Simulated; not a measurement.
# Hf3ZrTe8: further runs on a relaxed guess

This session takes a relaxed cell of Hf3ZrTe8 and sets out to repeat the electronic structure at other levels of theory.

Method: DFT PBE, scalar-relativistic, plane waves, PAW, unless a step names another level.

### 1 The starting structure

It takes space group P2/m (No. 10, monoclinic). The conventional cell has a = 9.944 Å, b = 3.969 Å, c = 9.951 Å, α = 90.00°, β = 92.16°, γ = 90.00°. Zr (site symmetry 2/m) is surrounded by 6 Te at 2.92 Å. Around Hf (site symmetry m) lie 6 Te at 2.89 to 2.91 Å. Hf (site symmetry 2/m) is surrounded by 6 Te at 2.90 Å. Around Te (site symmetry m) lie 3 Hf at 2.90 to 2.91 Å. Te (site symmetry m) has 3 Hf at 2.90 Å in its first shell of neighbours. Around Te (site symmetry m) lie 1 Hf at 2.89 Å and 2 Zr at 2.92 Å. Around Te (site symmetry m) lie 2 Hf at 2.90 Å and 1 Zr at 2.92 Å.

Structure file:

```
Zr Hf Te
1.0
     9.94396    0.00000    0.05402
     0.00000    3.96916    0.00000
    -0.42906    0.00000    9.94190
Zr Hf Te
1 3 8
Direct
  0.50000 0.50000 0.50000
  0.74944 0.00000 0.74925
  0.00000 0.50000 0.00000
  0.25056 0.00000 0.25075
  0.79286 0.00000 0.03981
  0.04276 0.50000 0.28980
  0.29019 0.00000 0.54010
  0.54304 0.50000 0.79170
  0.45696 0.50000 0.20830
  0.70981 0.00000 0.45990
  0.95724 0.50000 0.71020
  0.20714 0.00000 0.96019
```

The cell was relaxed beforehand at this level, from a generated guess; it is a trial structure. At a tolerance of 0.05 Å it has space group P2/m (No. 10); it has 32.71 Å³/atom, an uncorrected energy of -0.84 eV/atom over the elements and, on its mesh, gap none (metal).

### 2 Level of theory: PBEsol

File input.yaml:

```yaml
crystal:
  lattice:
    - [9.943957525, 0.0, 0.0540206635]
    - [0.0, 3.9691635186, 0.0]
    - [-0.429059916, 0.0, 9.9419002111]
  atoms:
    - { symbol: Zr, position: [0.5, 0.5, 0.5] }
    - { symbol: Hf, position: [0.7494412074, 0.0, 0.7492480855] }
    - { symbol: Hf, position: [0.0, 0.5, 0.0] }
    - { symbol: Hf, position: [0.2505587926, 0.0, 0.2507519145] }
    - { symbol: Te, position: [0.7928633721, 0.0, 0.0398062256] }
    - { symbol: Te, position: [0.0427564221, 0.5, 0.2898016256] }
    - { symbol: Te, position: [0.2901859387, 0.0, 0.54010446] }
    - { symbol: Te, position: [0.5430363074, 0.5, 0.7916956765] }
    - { symbol: Te, position: [0.4569636926, 0.5, 0.2083043235] }
    - { symbol: Te, position: [0.7098140613, 0.0, 0.45989554] }
    - { symbol: Te, position: [0.9572435779, 0.5, 0.7101983744] }
    - { symbol: Te, position: [0.2071366279, 0.0, 0.9601937744] }
basis:
  ecutwfc: 420
kpoints:
  mp_grid: { grid: [4, 10, 4] }
  band_path:
    path:
      - [0.0, 0.0, 0.0]
      - [0.0, 0.5, 0.0]
      - [0.0, 0.5, 0.5]
      - [0.0, 0.0, 0.5]
      - [0.0, 0.0, 0.0]
      - [-0.5, 0.0, 0.5]
      - [-0.5, 0.5, 0.5]
      - [0.0, 0.5, 0.0]
      - [-0.5, 0.5, 0.0]
      - [-0.5, 0.0, 0.0]
      - [0.0, 0.0, 0.0]
    npoints: 10
hamiltonian:
  xc: pbesol
scf:
  occupations: { method: gaussian, width: 0.1 }
  n_extra_bands: 30
output:
  forces: true
  stress: true
  eigenvalues: true
  populations: true
  dos: { projected: true, de: 0.02, nscf_kmesh: { grid: [5, 12, 5] } }
  bader: false
  write_density: true
  write_potential: true
  elf: true
  volumetric_format: npy
```

The run is started by

```bash
dft run input.yaml --threads 4 --pin off --max-ram 8192MiB --backend cpu --events-out ev --progress --plain --runs-dir out
```

Q: Predict the outcome of this session. Wanted: gap; states at the Fermi level.

**Answer**, as computed:

| quantity | value |
| --- | --- |
| gap (PBEsol) | none (metal) |
| states at the Fermi level (PBEsol) | 2.18 per eV per cell |

What this shows: All levels find a metal. At this fixed cell PBEsol gives -2.6 GPa, so it would relax to a smaller volume. These runs have no spin-orbit coupling; with Hf, Te it would split and shift bands.

Wall time of the runs with 12 atoms in the input, where recorded: PBEsol single point, 4.5 min; PBE cell relaxation, 8.5 min. They ran on 4 threads of Intel Xeon at 2.5 GHz (Skylake/Cascade Lake). This isn't a like-for-like benchmark. The hosts were shared, so the times are rough. The program was a development build.
